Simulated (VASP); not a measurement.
Input of a VASP 6.6.1 run:

The input INCAR:

```
PREC = Accurate
ENCUT = 520
EDIFF = 1E-6
ISMEAR = -1
SIGMA = 0.1
LREAL = F
LASPH = T
NELM = 80
ALGO = Normal
ISIF = 2
LWAVE = F
LCHARG = T
GGA = RE
LELF = T
LVHAR = T
NBANDS = 19
```

KPOINTS

```
regular mesh
0
Gamma
  16 16 8
```

POSCAR

```
Cr
1.0
    2.5020384049      0.0000000000      0.0000000000
   -1.2510192024      2.1668288199      0.0000000000
    0.0000000000      0.0000000000      4.4688933305
Cr
2
Direct
    0.3333333333      0.6666666667      0.2500000000
    0.6666666667      0.3333333333      0.7500000000
```

Potentials or basis: VASP PAW PBE potentials, release 64 (Cr_pv).

Launch:

```bash
$ cat potpaw_PBE.64/Cr_pv/POTCAR > POTCAR
$ mpirun -np 1 vasp_std > vasp.out
```

Q: What does it give for the pressure?

A: -0.3 GPa.

Q: Estimate the band gap on the k mesh.

A: None (metal or under the smearing width).

Stress tensor (GPa, compression positive):
```
-0.36  0.00  0.00
 0.00 -0.36  0.00
 0.00  0.00 -0.26
```

Caveat: the PAW data sets were made with another functional, which shifts forces and pressure a little; the run has no spin polarisation. Spin polarisation is off, so any magnetic state and its effect on volume and gap are missing.

The revPBE single point behind this (2 atoms in its input) took 38 s on one MPI rank of AMD EPYC 9R45 (Zen 5). The host was shared, so the time is rough.
